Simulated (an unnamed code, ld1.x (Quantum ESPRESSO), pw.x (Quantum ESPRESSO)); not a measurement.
**Equation-of-state test of one TM potential (tantalum)**

```
Element                 : Ta (Z = 73)
Generator               : ld1.x (Quantum ESPRESSO) 7.5
Type                    : norm-conserving Troullier–Martins (Kleinman–Bylander form)
Functional              : LDA (PW92)
Relativity              : scalar-relativistic
Frozen core             : [Xe] 4f14
Valence charge          : 5
Reference configuration : 5d3.5 6s1.5 6p0
Partial waves           : 6s (bound): rc 2.90 bohr; 5d (bound): rc 2.00 bohr; 6p (bound, empty): rc 4.15 bohr
Local potential         : the p channel
Core correction         : Bessel-smoothed model core inside 1.75 bohr
```

Atomic tests: cutoffs needed: 30 Ry and 35 Ry (the cutoffs (Ry, on a coarse ladder) from which the occupation-weighted sum of valence levels, in a spherical-Bessel basis at the reference potential, stays within 10 and 1 mRy of its value at 400 Ry); ghost test: no extra level below or beside the all-electron valence levels (s, d, p, f tested) (spherical-Bessel basis up to 400 Ry, 20 bohr box); configuration tests: 1 of 9 tests not solved or not reliable.

Crystal test: diamond Ta in pw.x 7.5, no spin, 8³ k-points, Fermi–Dirac smearing 0.01 Ry, cutoffs 50/200 Ry. The reference is all-electron LAPW (unnamed code) with the same functional, mesh and smearing; V0 and B0 come from Birch–Murnaghan fits to the pressures at five volumes. Errors are pseudo minus all-electron; Δ is the rms difference of the E(V) curves that follow from these fits, minima aligned, over ±6 % about the mean V0. Mesh and smearing are coarse, so the numbers serve the comparison and aren't converged zero-temperature values; the lattice is a test structure that the element need not adopt.

All-electron: a0 = 5.935 Å (V0 = 26.13 Å³/atom), B0 = 78.8 GPa.

**Question.** How far does the potential miss the all-electron equation of state?

**Answer.** mean pressure error (GPa): +10.39. The pressure does not cross zero within the volumes sampled, so no fit is given. The largest radius (4.15 bohr) exceeds half the bond length (2.43 bohr), so the spheres overlap, which is one possible source of error among others. This is a poor potential for the solid. Atomic configuration tests: 1 of 9 tests not solved or not reliable. The logarithmic derivative shows an extra or strongly shifted pseudo pole above the reference energy (s near 1.42 Ry).

```json
{"V (Å³/atom)": "24.831", "P all-electron (GPa)": "4.36", "P pseudo (GPa)": "16.99"}
{"V (Å³/atom)": "25.485", "P all-electron (GPa)": "2.04", "P pseudo (GPa)": "13.40"}
{"V (Å³/atom)": "26.138", "P all-electron (GPa)": "-0.04", "P pseudo (GPa)": "10.22"}
{"V (Å³/atom)": "26.791", "P all-electron (GPa)": "-1.90", "P pseudo (GPa)": "7.38"}
{"V (Å³/atom)": "27.445", "P all-electron (GPa)": "-3.57", "P pseudo (GPa)": "4.85"}
```

**Question.** At the middle volume, how do free energy and pressure move when the wave cutoff is lowered (ecutrho kept at four times it)?

**Answer.**

| cutoff (Ry) | shift of F (meV/atom) | shift of P (GPa) |
| --- | --- | --- |
| 22 | +425.7 | -11.52 |
| 30 | +24.1 | -1.20 |
| 40 | +1.0 | +0.03 |

Input at the middle volume:

```
&control
  calculation='scf', prefix='x', pseudo_dir='./', outdir='./tmp', tstress=.true., disk_io='none'
/
&system
  ibrav=0, nat=2, ntyp=1, ecutwfc=50, ecutrho=200, nbnd=12,
  occupations='smearing', smearing='fd', degauss=0.01
/
&electrons
  conv_thr=1e-09, mixing_beta=0.4, electron_maxstep=70
/
ATOMIC_SPECIES
Ta 1.0 Ta.UPF
CELL_PARAMETERS angstrom
  0.00000000 2.96772816 2.96772816
  2.96772816 0.00000000 2.96772816
  2.96772816 2.96772816 0.00000000
ATOMIC_POSITIONS crystal
Ta 0.0000 0.0000 0.0000
Ta 0.2500 0.2500 0.2500
K_POINTS automatic
8 8 8 0 0 0
```

```bash
pw.x < Ta.scf.in > Ta.scf.out
```

Lines of the output:

```
Message from routine setup:
     using ibrav=0 with symmetry is DISCOURAGED, use correct ibrav instead
     lattice parameter (alat)  =       7.9312  a.u.
     unit-cell volume          =     352.7759 (a.u.)^3
     number of electrons       =        10.00
     number of Kohn-Sham states=           12
     kinetic-energy cutoff     =      50.0000  Ry
     charge density cutoff     =     200.0000  Ry
     scf convergence threshold =      1.0E-09
     Exchange-correlation= PW
     number of k points=    29  Fermi-Dirac smearing, width (Ry)=  0.0100
     iteration #  1     ecut=    50.00 Ry     beta= 0.40
     total energy              =     -60.61871001 Ry
     estimated scf accuracy    <       0.01255029 Ry
     iteration #  2     ecut=    50.00 Ry     beta= 0.40
     total energy              =     -60.61723701 Ry
     estimated scf accuracy    <       0.00371637 Ry
     iteration #  3     ecut=    50.00 Ry     beta= 0.40
     total energy              =     -60.61743035 Ry
     estimated scf accuracy    <       0.00000749 Ry
     iteration #  4     ecut=    50.00 Ry     beta= 0.40
     total energy              =     -60.61744828 Ry
     estimated scf accuracy    <       0.00000305 Ry
     iteration #  5     ecut=    50.00 Ry     beta= 0.40
     total energy              =     -60.61744471 Ry
     estimated scf accuracy    <       0.00000843 Ry
     iteration #  6     ecut=    50.00 Ry     beta= 0.40
     total energy              =     -60.61744509 Ry
     estimated scf accuracy    <       0.00000081 Ry
     iteration #  7     ecut=    50.00 Ry     beta= 0.40
     total energy              =     -60.61744524 Ry
     estimated scf accuracy    <          3.0E-09 Ry
     iteration #  8     ecut=    50.00 Ry     beta= 0.40
     the Fermi energy is     6.7541 ev
!    total energy              =     -60.61744525 Ry
     estimated scf accuracy    <          7.3E-10 Ry
     smearing contrib. (-TS)   =      -0.01700825 Ry
     The total energy is F=E-TS. E is the sum of the following terms:
     one-electron contribution =      11.08109686 Ry
     hartree contribution      =       1.51011565 Ry
     xc contribution           =     -49.17857778 Ry
     ewald contribution        =     -24.01307173 Ry
     convergence has been achieved in   8 iterations
          total   stress  (Ry/bohr**3)                   (kbar)     P=      102.18
     Message from routine punch:
     Nothing written, as per user request (disk_io='none')
```

The run at the middle volume (29 k-points, 8 iterations) took about 7.3 s on one core of a shared host (Neoverse-V2, 32 threads, 247 GiB, load 15).
